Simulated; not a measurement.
The calculation used DFT PBE, scalar-relativistic, plane waves, PAW. All cells share a 420 eV cutoff and Γ-centred k meshes spaced at most about 0.3 Å⁻¹ (about 0.25 or finer for metals, 2π included). No spin polarisation.

All energies are static (0 K, no zero-point motion).

Compare these two cells of Al₆W, each relaxed at this level.

A.

Space group P4/mmm (No. 123). a = 5.622 Å, b = 5.622 Å, c = 3.755 Å, α = 90.00°, β = 90.00°, γ = 90.00°
```tsv
atom	site	symmetry	x	y	z
Al	4j	m.2m	0.7577	0.7577	0.0000
Al	2e	mmm.	0.5000	0.0000	0.5000
W	1d	4/mmm	0.5000	0.5000	0.5000
```

B.

Space group R-3:H (No. 148). a = 7.446 Å, b = 7.446 Å, c = 6.958 Å, α = 90.00°, β = 90.00°, γ = 120.00°
```json
{"atom": "Al", "site": "18f", "symmetry": "1", "x": "0.9376", "y": "0.7615", "z": "0.3287"}
{"atom": "W", "site": "3a", "symmetry": "-3.", "x": "0.0000", "y": "0.0000", "z": "0.0000"}
```

Question: Which is lower in energy, and by how much?

Answer: A is lower, by 41 meV/atom. A has space group P4/mmm (No. 123), 17.0 Å³/atom and no gap on its mesh; B has Al and W ordered on fcc sites, space group R-3 (No. 148), 15.9 Å³/atom and no gap. Counting all near atoms (those within 1.25 times the shortest distance at each site), A has Al 10, W 12 and B has Al 12, W 12. The lower one is the more open, so pressure narrows the difference. In A, Al on a site of symmetry m2m has 8 Al at 2.72–2.90 Å and 2 W at 2.78 Å; Al on a site of symmetry mmm has 8 Al at 2.73 Å and 2 W at 2.81 Å; around W lie 12 Al at 2.78–2.81 Å. In B, Al is surrounded by 10 Al at 2.70–3.02 Å and 2 W at 2.79 Å; W has 12 Al at 2.79 Å. Both come from invented guesses.

Spin–orbit coupling, which can matter for W, is left out. Cells relaxed within their symmetry can be saddle points.
